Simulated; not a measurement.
Ga started on a Si site next to an O vacancy in α-quartz SiO2, 71 atoms, charge +1

All numbers come from an electronic-structure code (PAW, plane waves, no spin–orbit coupling) at the single k point (¼, ¼, ¼) without its symmetry partners. The atoms were relaxed with PBEsol in a fixed cell; other functionals are single points on those atoms unless said otherwise. The valence top and gap of the host come from its small cell on a dense mesh, with the band extrema sought between the mesh points, lined up by the mean potential, PBEsol gap 5.72 eV, HSE06 gap 7.67 eV. The charge correction uses an assumed dielectric constant of 4.5.

Cell: a = 9.902 Å, b = 9.902 Å, c = 10.886 Å, α = 90.00°, β = 90.00°, γ = 120.00°.

Nearest atoms after relaxation, from the placed atom (for vacancies from the middle of the vacant sites): O at 1.77 Å, O at 1.79 Å, O at 1.80 Å, O at 2.16 Å, Si at 2.96 Å, Si at 3.04 Å, O at 3.08 Å, Si at 3.18 Å.

Chemical potentials μ are those of reference phases of the elements at zero temperature by the same functional (the usual solids, diamond for C, grey Sn, and the molecules H2, N2, O2, F2, Cl2, Br2 and S8).

```csv
functional,E(defect) − E(host) − Σ nμ + q·E_VBM (eV),monopole (eV),alignment (eV),formation energy at E_F = VBM (eV),moment (μB),"wall time, shared host"
PBEsol,5.96,0.47,-0.30,6.13,0 (no spin),68 s on NVIDIA H100 (relaxation)
HSE06,5.18,0.47,-0.30,5.35,0 (no spin),51 s on NVIDIA H100
```

HSE06 one-electron levels near the gap (the ten most localised at most), from the host's valence top, not corrected for the charge's images:

| level (eV) | spin | filling | atoms sharing it | element of the atom with most weight |
| --- | --- | --- | --- | --- |
| -0.08 | both | 2.00 | 27.7 | spread |
| 0.01 | both | 2.00 | 30.5 | spread |
| 0.06 | both | 2.00 | 24.9 | spread |
| 0.08 | both | 2.00 | 29.5 | spread |
| 0.22 | both | 2.00 | 27.4 | spread |
| 0.30 | both | 2.00 | 23.3 | spread |
| 0.33 | both | 2.00 | 21.4 | spread |
| 0.45 | both | 2.00 | 7.8 | O |
| 0.61 | both | 2.00 | 7.5 | O |
| 7.89 | both | 0.00 | 21.5 | spread |

All elements are taken at their own reference at once; growth conditions shift these energies, within the limits that competing phases set.

One k point and a cell of this size can leave errors of several tenths of an eV in such numbers.

The charge state fits simple electron counting: trivalent gallium on a silicon site lacks one electron, an oxygen vacancy can release two, and the complex at +1 therefore has no electrons left in the vacancy. The levels agree, with no occupied state deep in the gap. The nearest silicon, at 2.96 Å, is too far for a Ga–Si bond, as expected when no electron pair is available to form one. Gallium instead has three short Ga–O bonds and a weaker contact at 2.16 Å, which suggests that a network oxygen donates a lone pair to the electron-poor cation.

The occupied levels at 0.45 and 0.61 eV lie low in the gap and are probably oxygen 2p lone pairs, raised because Ga(III) attracts them less than Si(IV) does. Their separation from the spread, host-like states just below is small, so they are weak evidence for a distinct hole trap. Whether the complex is bound against separation into substitutional gallium and an isolated vacancy remains open.
